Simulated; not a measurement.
Input

```yaml
crystal:
  lattice:
    - [-1.7161631931, 1.7161447587, 1.1851800742]
    - [1.7161447587, -1.7161631931, 1.1851800742]
    - [2.8208222767, 2.8208222767, -1.1852138368]
  atoms:
    - { symbol: Cr, position: [0.9999978512, 2.1488e-06, 1.0] }
    - { symbol: Cr, position: [0.7500021488, 0.2499978512, 0.5] }
hamiltonian:
  xc: revpbe
  pseudopotentials:
    kind: paw
    paw:
      Cr: "pseudopotentials/Cr.paw"
basis:
  ecutwfc: 420
  fft_grid_basis: typed
kpoints:
  mp_grid: { grid: [17, 17, 9], shift: [0, 0, 0] }
magnetization:
  spin_polarized: false
scf:
  occupations: { method: fermi_dirac, width: 0.1 }
  lower_state_search: "off"
output:
  stress: true
  write_density: true
  write_potential: true
  elf: true
  volumetric_format: npy
```

and its output:

```
Warning: 4 symmetry operations that the atoms keep within the bar at which the run's group was sought (crystal.symmetry.tolerance 1.0e-5, or twice it) were not taken beside the 4 unitary ones that the detection took (of a slab, those that keep its plane). If the more symmetric cell is meant, write the vectors of crystal.lattice to more decimals, or, with the positions in fractional coordinates, give it by lengths and angles (which lays the cell in the standard orientation, to which the deck's other Cartesian keys then refer), with the lengths that are meant to be equal typed equal, the angles likewise, and each angle that the symmetry fixes typed at its exact value (of a frozen-density pass: in the run whose state it reads). The detection then takes those 4 too, where the atoms keep them as a group. The lattice (crystal.lattice as typed, or as saved on a frozen-density pass laid at its state's geometry) misses each of them by more than the tolerance, the farthest off changing a squared length by the fraction 3.9e-5. The run does not impose them: its cell is that one, or, where this deck is also told that its lattice was moved onto its group, that cell laid onto the operations that were taken. If the cell is strained on purpose, what lies past the tolerance is rightly left out.
Engine: dft, x86_64-unknown-linux-gnu
Pseudopotentials: kind: paw
Pseudopotential: Cr, paw, valence charge 14, recommended cutoff 420 eV (normal) 
Functional definition: revPBE
  parameter kappa = 1.245
  parameter beta = 0.06672455060314922
  exchange = pbe_x(kappa = kappa, mu = beta*pi^2/3)
  correlation = pbe_c(beta = beta)
Crystal: 2 atoms, lattice volume = 22.950 Å³
Basis set: ecut = 420 eV, 439 PW (Γ)
Bands: 18, of which v1, the nominal top of the filled ones, is band 14 counted from 1 (13 counted from 0)
Symmetry: 4 space group operations
Space group: C2/c (ITA 15), of the structure as read, at distance tolerance 2.8e-5 Å
k-points: 693 of 2601
Non-local potential: Cr, projectors of the file, l = 0: 3, l = 1: 2, l = 2: 3, l = 3: 1
PAW form: soft (Blöchl's): semilocal exchange-correlation on the pseudo side does not see the compensation charge
PAW frozen core: Cr, regenerated for the run's functional, and the local potential with it (the file was generated under x = pbe(κ = 0.804, μ = 0.2195149727645171), c = pbe(β = 0.06672455060314922))
PAW one-centre angular grid: Cr, 590 points (default); XC on 64 Gauss nodes
Initial density: superposition of atomic densities (neutral atoms: chi_scale 0, normalization atom), corrected by the library's trained network
Initial wavefunctions: pseudopotential atomic-orbital guess
Functional: x = revpbe(κ = 1.245, μ = 0.2195149727645171), c = pbe(β = 0.06672455060314922)
SCF iter   1: F=—  HF=-6761.491282 eV  |F-HF|=—  |Δ(HF+E_count)|=         —  Δρ=6.96e-3  dr2=4.02e-3  ethr=1.77e-3  ⟨swp⟩=4.2  Hψ=98226  notcnv=0
automatic band count: the SCF goes on with 22 bands, as 18 were too few: the levels above may hold too much charge
SCF iter   2: F=—  HF=-6761.491029 eV  |F-HF|=—  |Δ(HF+E_count)|=   2.52e-4  Δρ=3.52e-3  dr2=9.24e-4  ethr=1.43e-5  ⟨swp⟩=1.0  Hψ=20790  notcnv=0
SCF iter   3: F=—  HF=-6761.491180 eV  |F-HF|=—  |Δ(HF+E_count)|=   1.51e-4  Δρ=4.71e-4  dr2=1.47e-5  ethr=3.30e-6  ⟨swp⟩=2.1  Hψ=19398  notcnv=0
SCF iter   4: F=—  HF=-6761.491182 eV  |F-HF|=—  |Δ(HF+E_count)|=   1.51e-6  Δρ=4.46e-5  dr2=2.21e-7  ethr=5.26e-8  ⟨swp⟩=2.6  Hψ=23455  notcnv=0
iter 5 did not close the SCF: its close was put off for the readings that it lacked (scf_convergence_deferred on its scf_iter line)
SCF iter   5: F=-6761.491182 eV  HF=-6761.491182 eV  |F-HF|=6.15e-9  |Δ(HF+E_count)|=   7.04e-8  Δρ=1.06e-5  dr2=8.46e-9  ethr=7.88e-10  ⟨swp⟩=2.4  Hψ=21337  notcnv=0
SCF iter   6: F=-6761.491182 eV  HF=-6761.491182 eV  |F-HF|=2.96e-10  |Δ(HF+E_count)|=   7.95e-9  Δρ=1.71e-6  dr2=2.92e-10  ethr=3.02e-11  ⟨swp⟩=4.1  Hψ=68273  notcnv=0
SCF 1 converged in 6 iterations: F = -6761.491182 eV  dr2 = 2.92e-10
SCF converged after 6 iterations
Free energy (F): -6761.491182 eV
Harris-Foulkes:  -6761.491182 eV  (|F-HF|=2.96e-10)
Internal energy: -6761.434008 eV  (E = F + TS)
E sigma→0 (E₀):  -6761.462595 eV
Entropy (-TS):   -0.057174 eV (-28.587 meV/atom)
Fermi energy:    19.526964 eV
--- Per-component energies (eV) ---
  E_band       = -282.139245
  E_kinetic    = 688.632802
  E_local      = -2355.306670  (includes V_loc(G=0)·N_el)
  E_nonlocal   = 156.700038
  E_hartree    = 1032.680957
  E_xc         = -280.931666
  E_vxc        = -358.137338  (∫ρ·V_xc dr)
  E_paw        = -2396.890645  (= ΣΔE_a)
  E_vpaw       = -479.391200  (= ΣTr[D̂ρ^β])
  E_aug_tail   = 0.000785  (compensation charges beyond the density's cutoff)
  E_ewald      = -3606.246761
  E_core_change = -0.072849  (= ΣΔE_core)
  E_smearing   = -0.057174  (= −TS)
  E_closure    = 0.000000  (closes the sum)
  Σ components = -6761.491182   (vs F -6761.491182, Δ=0.00e0)
--- Stress (GPa, compression-positive) ---
       10.366002       0.254706       0.003645
        0.254706      10.366002       0.003645
        0.003645       0.003645      10.438993
  P = ⅓ Tr σ = 10.3903 GPa (103.903 kbar)
--- Band table (eV; the first three rows and the last of 693) ---
  k-point 0: bands = ["-52.2669", "-52.0170", "-23.9568", "-23.3292", "-23.0518", "-22.9484", "-22.9432", "-22.8685", "11.7731", "15.2999", "17.7616", "17.9618", "18.7586", "19.9756", "20.2914", "20.2996", "20.9627", "21.1267", "21.1641", "22.2752", "29.8302", "36.0163"]
  k-point 1: bands = ["-52.2595", "-52.0246", "-23.9252", "-23.3226", "-23.0658", "-22.9426", "-22.9417", "-22.9026", "11.9120", "15.2991", "17.7610", "17.9390", "18.8157", "19.8254", "20.3127", "20.3752", "20.5931", "21.0489", "21.2036", "22.2303", "30.3908", "36.2124"]
  k-point 2: bands = ["-52.2381", "-52.0467", "-23.8339", "-23.3034", "-23.0998", "-23.0005", "-22.9375", "-22.9324", "12.3163", "15.2505", "17.7804", "17.8880", "18.9850", "19.4908", "19.6942", "20.4383", "20.4937", "20.8176", "21.3135", "22.1198", "31.8127", "36.7509"]
  k-point 692: bands = ["-52.0828", "-52.0788", "-23.8959", "-23.8876", "-23.0948", "-23.0788", "-23.0028", "-23.0003", "15.2614", "15.3151", "17.0140", "17.0214", "19.9901", "20.0538", "20.9147", "20.9250", "21.7946", "21.8154", "22.1561", "22.4124", "29.0776", "29.2980"]
```

The revPBE equation of state behind this (2 atoms in its input) took 17 s (wall time) on 2 threads of Intel Xeon Platinum 8259CL (Skylake/Cascade Lake). The host was shared, so the time is rough. The program was a development build.
